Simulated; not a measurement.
All numbers below come from DFT PBE, scalar-relativistic, plane waves, PAW. All cells share a 420 eV cutoff and Γ-centred k meshes spaced about 0.3 Å⁻¹ or finer (0.25 for metals, 2π included). No spin polarisation.

These are static total energies at zero pressure.

Two forms of Li2Zr2O3 were relaxed alike.

A. Space group P-3m1 (No. 164), trigonal, a = 3.289 Å, c = 13.041 Å. Li has 3 O at 2.00 Å and 3 Li at 2.27 Å; Zr has 3 O at 2.08 Å; around O on a site of symmetry -3m lie 6 Li at 2.00 Å; around O on a site of symmetry 3m lie 3 Zr at 2.08 Å.

B. Space group P4/mmm (No. 123), tetragonal, a = 4.460 Å, c = 4.217 Å. Li has 4 O at 2.11–2.23 Å and 8 Zr at 3.07 Å; Zr on its first site has 6 O at 2.11–2.23 Å, 8 Li at 3.07 Å and 4 Zr at 3.15 Å; around Zr on its second site lie 4 O at 2.23 Å, 8 Li at 3.07 Å and 4 Zr at 3.15 Å; O on a site of symmetry mmm has 2 Li at 2.11 Å and 4 Zr at 2.23 Å; O on a site of symmetry 4/mmm is surrounded by 2 Zr at 2.11 Å and 4 Li at 2.23 Å.

Question: Which would you expect to be lower, and how large is the difference?

Answer: B is lower, by 144 meV/atom. A has space group P-3m1 (No. 164), 17.5 Å³/atom and no gap on its mesh; B has space group P4/mmm (No. 123), 12.0 Å³/atom and no gap. Counting O atoms around Li and Zr (those within 1.25 times the shortest such distance or 1.15 times the sum of covalent radii, 1.27 where that leaves under three; a slash parts the counts of unlike sites), A has Li 3, Zr 3 and B has Li 4, Zr 4/6. Both come from trial cells of a structure search.

No dispersion correction is applied, so the spacing and binding between layers, chains or molecules are poorly described (P-3m1), and this can change margins and order among such cells. Trial moments fell under 0.15 μB along the way in P-3m1 and P4/mmm; another start might hold them. With atoms moved at random, B came back. A had no clear such test and can be a saddle point.

Wall times with 7 atoms in the input, where recorded: PBE single point (2 runs), 7.5 to 9.8 s each; PBE cell relaxation (2 runs), 26 to 38 s each. They ran on one thread of Intel Xeon Platinum 8488C (Sapphire Rapids). Launch command: `dft run input.yaml --threads 1 --pin off --max-ram 2560MiB --backend cpu --events-out ev --progress --plain --runs-dir out`. Each time covers all that its run computed. The hosts were shared, and the program was a development build.
